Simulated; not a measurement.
System: HgAsOs (fluorite prototype, strained and with displaced atoms), 3 atoms in the cell.

```
CELL_PARAMETERS angstrom
-3.21145 0.09762 3.49804
-0.07452 3.48568 3.52115
-3.23110 3.48221 0.07798
ATOMIC_POSITIONS crystal
Os 0.02171 0.71315 0.78423
Hg 0.17118 0.00543 0.00383
As 0.66452 0.50023 0.51201
```

Code and potentials: all-electron LAPW. Settings of the plain PBE run: k-mesh 2×2×2 shifted by (0.5, 0.5, 0.5) steps; Fermi–Dirac smearing of 0.15 eV; no spin polarisation; no spin–orbit coupling.

Plain PBE gives:

```
Pressure : -11.92 GPa
```

| atom | Fx (eV/Å) | Fy (eV/Å) | Fz (eV/Å) |
| --- | --- | --- | --- |
| Os1 | 0.564 | -0.065 | 0.519 |
| Hg2 | -0.323 | 0.370 | 0.224 |
| As3 | -0.241 | -0.305 | -0.743 |

(1) What changes under PBE with spin–orbit coupling?

Answers

(1) The pressure goes up by 0.079 GPa to -11.845 GPa; the forces move by 93 meV/Å (rms):

| atom | Fx (eV/Å) | Fy (eV/Å) | Fz (eV/Å) |
| --- | --- | --- | --- |
| Os1 | 0.612 | -0.051 | 0.418 |
| Hg2 | -0.365 | 0.404 | 0.236 |
| As3 | -0.248 | -0.353 | -0.654 |

The k-mesh is coarse, so these values belong to this mesh and can lie far from the converged ones. The elements were drawn onto a prototype; most such cells aren't known phases. Spin polarisation is left out, and a magnetic state may lie lower.
